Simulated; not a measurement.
All numbers below come from DFT PBE, scalar-relativistic, plane waves, PAW. All cells share a 420 eV cutoff and Γ-centred k meshes spaced at most about 0.3 Å⁻¹ (about 0.25 or finer for metals, 2π included). Cells run with spin keep no moment; the others have no spin polarisation.

All energies are static (0 K, no zero-point motion).

Two relaxed structures of ScIn₂N₃:

A.

```xyz
6
Lattice="5.8337 0.0000 0.0000 -2.9169 5.0522 0.0000 0.0000 0.0000 3.0229" Properties=species:S:1:pos:R:3 pbc="T T T"
Sc    0.0000    0.0000    0.0000
In    0.0000    3.3681    0.0000
In    2.9169    1.6841    0.0000
N     2.9169    0.0000    1.5115
N     1.4584    2.5261    1.5115
N    -1.4584    2.5261    1.5115
```

B.

```xyz
6
Lattice="2.9213 0.0000 0.0000 0.0000 2.9213 0.0000 0.0000 0.0000 8.7146" Properties=species:S:1:pos:R:3 pbc="T T T"
Sc    1.4606    1.4606    0.0000
In    1.4606    1.4606    2.8891
In    1.4606    1.4606    5.8254
N     0.0000    0.0000    7.4167
N     0.0000    0.0000    1.2978
N     0.0000    0.0000    4.3573
```

Question: Which form is favoured at zero pressure, and by what margin per atom?

Answer: B is lower, by 0.36 eV/atom. A has space group P6/mmm (No. 191), 14.8 Å³/atom and no gap on its mesh; B has Sc and In ordered on caesium chloride sites, space group P4/mmm (No. 123), 12.4 Å³/atom and no gap. Counting N atoms around In and Sc (those within 1.25 times the shortest such distance or 1.15 times the sum of covalent radii; the shortest distance is added where it is long for a bond), A has Sc 12 from 3.3 Å, In 6 and B has Sc 8, In 8 from 2.5 Å. The denser one is the lower, and pressure would at first widen the difference. Even the lower one lies +0.54 eV/atom against the reference forms of the elements (uncorrected), so neither is stable at this level. Both come from invented guesses. The lowest form computed isn't among them: it has space group P-4m2 (No. 115), 14.8 Å³/atom and lies 0.53 eV/atom below the best shown.

Cells relaxed within their symmetry can be saddle points. Some candidate types were left out of the draw beforehand, so a known form may be missing.
